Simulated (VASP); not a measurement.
B2SbN:

```
N Sb B
1.0
     1.62376    0.93748    5.32281
    -1.62376    0.93748    5.32281
     0.00000   -1.87495    5.32281
N Sb B
1 1 2
Direct
  0.00597 0.00597 0.00597
  0.50043 0.50043 0.50043
  0.64195 0.64195 0.64195
  0.10165 0.10165 0.10165
```

The cell was built by a generator and needn't be a form met in nature.

Base run:

```yaml
Program: VASP 6.6.1
Functional: PBE
Potentials_or_basis: VASP PAW PBE potentials, release 64 (N, Sb, B)
Cutoff: 520 eV
k_mesh: 8 × 8 × 8
Occupations: fermi-dirac, width 0.02 eV
Spin: no spin polarisation
```

Its results: band gap on the k mesh none (metal or under the smearing width); pressure 2.4 GPa; largest force 0.275 eV/Å.

The run is repeated on the same cell with these changes: functional from PBE to r2SCAN. What comes out?

Band gap on the k mesh none (metal or under the smearing width); pressure 0.8 GPa; largest force 0.071 eV/Å.

Caveats: the PAW data sets were made with another functional, which shifts forces and pressure a little (some runs).

Wall time of the runs with 4 atoms in the input: PBE single point, 67 s; r2SCAN single point, 4.7 min. They ran on one MPI rank of AMD EPYC 9R45 (Zen 5). Launch command: `mpirun -np 1 vasp_std > vasp.out`. This isn't a like-for-like benchmark. The hosts were shared, so the times are rough.
